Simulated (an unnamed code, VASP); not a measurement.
**TaN, level by level in two programs**

```
Ta N
1.0
     0.00000    2.49114    2.49114
     2.49114    0.00000    2.49114
     2.49114    2.49114    0.00000
Ta N
1 1
Direct
  0.00000 0.00000 0.00000
  0.25000 0.25000 0.25000
```

The cell comes from a database or a generator and needn't be the stable form of this composition.

Single points on this cell with VASP 6.6.1 and the unnamed code. Each row is one pair of runs. Alike in all rows: k mesh: 7 × 7 × 7; smearing: gaussian, width 0.05 eV; VASP's potentials, cutoff: VASP PAW PBE potentials, release 64 (Ta_pv, N), 520 eV.

```tsv
level	spin	unnamed code's potentials, cutoff	gap on the k mesh at the Fermi level (eV), VASP	gap on the k mesh at the Fermi level (eV), the unnamed code
r2SCAN+U (Ta d U = 3 eV)	off	unnamed-code PAW, 500 eV	none	none
PBEsol	collinear, ferromagnetic start	unnamed-code PAW, 420 eV	none	none
r2SCAN+U (Ta d U = 5 eV)	off	unnamed-code PAW, 500 eV	none	none
```

A gap of «none» marks a metal or a gap that the smearing closes.

Caveats: U without spin polarisation on a metal has little footing (some rows); the starting moments weren't kept (unnamed code).

The unnamed code was a development build.
